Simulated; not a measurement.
# Zr₂S: start and end of a relaxation

The guess for Zr₂S was made by a generator: random cell by space group and Wyckoff sites (P6/mmm, No. 191). The dimensions are guesses.

start.cif

```cif
data_structure
_symmetry_space_group_name_H-M 'P6/mmm'
_symmetry_Int_Tables_number 191
_cell_length_a 3.0456
_cell_length_b 3.0456
_cell_length_c 7.5904
_cell_angle_alpha 90.000
_cell_angle_beta 90.000
_cell_angle_gamma 120.000
_cell_volume 60.97
loop_
_atom_site_label
_atom_site_type_symbol
_atom_site_symmetry_multiplicity
_atom_site_Wyckoff_symbol
_atom_site_fract_x
_atom_site_fract_y
_atom_site_fract_z
_atom_site_occupancy
Zr1 Zr 2 e 0.00000 0.00000 0.75508 1
S1 S 1 a 0.00000 0.00000 0.00000 1
```

Level of theory: DFT PBE, scalar-relativistic, plane waves, PAW. Cutoff 420 eV, Gaussian smearing, Γ-centred meshes. Cell and atoms relax first on a coarse mesh and then on a finer one. In between, the cell is made exact in the group found at 0.06 Å. In metals the finer mesh still leaves noise of several meV/atom or more. The steps can't lower the symmetry of their start. No spin polarisation in the relaxation; trial moments died out in a coarse test.

end.cif

```cif
data_structure
_symmetry_space_group_name_H-M 'P6/mmm'
_symmetry_Int_Tables_number 191
_cell_length_a 3.2457
_cell_length_b 3.2457
_cell_length_c 7.8064
_cell_angle_alpha 90.000
_cell_angle_beta 90.000
_cell_angle_gamma 120.000
_cell_volume 71.22
loop_
_atom_site_label
_atom_site_type_symbol
_atom_site_symmetry_multiplicity
_atom_site_Wyckoff_symbol
_atom_site_fract_x
_atom_site_fract_y
_atom_site_fract_z
_atom_site_occupancy
Zr1 Zr 2 e 0.00000 0.00000 0.69892 1
S1 S 1 a 0.00000 0.00000 0.00000 1
```

The symmetry stays P6/mmm (No. 191). The volume per atom grows by 16.8 %, from 20.3 to 23.7 Å³. The shortest distance goes from 1.86 Å (Zr–S) to 2.35 Å (Zr–S). The energy falls by about 2.5 eV/atom (the start's value is from the coarse mesh).

* Volume per atom: 23.74 Å³
* Density: 5.00 g/cm³
* Formation energy: +0.01 eV/atom
* Gap on the 18×18×6 mesh of the 3-atom cell: 0 eV (a metal)

Energies over the elements count from the elements' standard structures at the same level, with no fitted energy shifts. The formation energy is too near zero to say whether this cell lies below the elements.

The last run used Gaussian smearing of 0.10 eV. For metals, differences of a few meV/atom aren't resolved. The reference form of S is held partly by dispersion forces, which this level lacks. A structure relaxed within its symmetry needn't be a true minimum. In all, the 3 runs took 89 s on 1 thread of Arm Neoverse V2, with other jobs on the host. Another cell of Zr2S relaxed alike, in P-3m1, lies 1.11 eV/atom lower, so this cell isn't the stable form at this level.
